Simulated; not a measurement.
## Ag started at a second open point in zincblende ZnS, 65 atoms, charge +1

All numbers come from an electronic-structure code (PAW, plane waves, no spin–orbit coupling) at the single k point (¼, ¼, ¼) without its symmetry partners. The atoms were relaxed with PBEsol in a fixed cell; other functionals are single points on those atoms unless said otherwise. The valence top and gap of the host come from its small cell on a dense mesh, with the band extrema sought between the mesh points, lined up by the mean potential, PBEsol gap 2.09 eV, HSE06 gap 3.46 eV. The charge correction uses an assumed dielectric constant of 8.3.

Cell: a = 10.713 Å, b = 10.713 Å, c = 10.713 Å, α = 90.00°, β = 90.00°, γ = 90.00°.

Nearest atoms after relaxation, from the placed atom (for vacancies from the middle of the vacant sites): Zn at 2.54 Å, Zn at 2.54 Å, Zn at 2.54 Å, Zn at 2.55 Å, S at 2.71 Å, S at 2.71 Å, S at 2.71 Å, S at 2.72 Å.

Chemical potentials μ are those of reference phases of the elements at zero temperature by the same functional (the usual solids, diamond for C, grey Sn, and the molecules H2, N2, O2, F2, Cl2, Br2 and S8).

| functional | E(defect) − E(host) − Σ nμ + q·E_VBM (eV) | monopole (eV) | alignment (eV) | formation energy at E_F = VBM (eV) | moment (μB) | wall time, shared host |
| --- | --- | --- | --- | --- | --- | --- |
| PBEsol | 0.72 | 0.23 | 0.19 | 1.14 | 0 (no spin) | 10 s on NVIDIA H100 (relaxation) |
| HSE06 | 0.38 | 0.23 | 0.20 | 0.81 | 0 (no spin) | 50 s on NVIDIA H100 |

Question: How does the monopole term follow by hand for this cubic cell?

Answer: q²·α·e²/(4πε₀)/(2εL) with the Madelung constant α = 2.837 and e²/4πε₀ = 14.40 eV·Å: 1 × 2.837 × 14.40 / (2 × 8.3 × 10.713) = 0.23 eV.

HSE06 one-electron levels near the gap (the ten most localised at most), from the host's valence top, not corrected for the charge's images:

| level (eV) | spin | filling | atoms sharing it | element of the atom with most weight |
| --- | --- | --- | --- | --- |
| -0.30 | both | 2.00 | 26.9 | spread |
| -0.30 | both | 2.00 | 26.9 | spread |
| -0.06 | both | 2.00 | 47.1 | spread |
| -0.06 | both | 2.00 | 47.1 | spread |

All elements are taken at their own reference at once; growth conditions shift these energies, within the limits that competing phases set.

One k point and a cell of this size can leave errors of several tenths of an eV in such numbers.
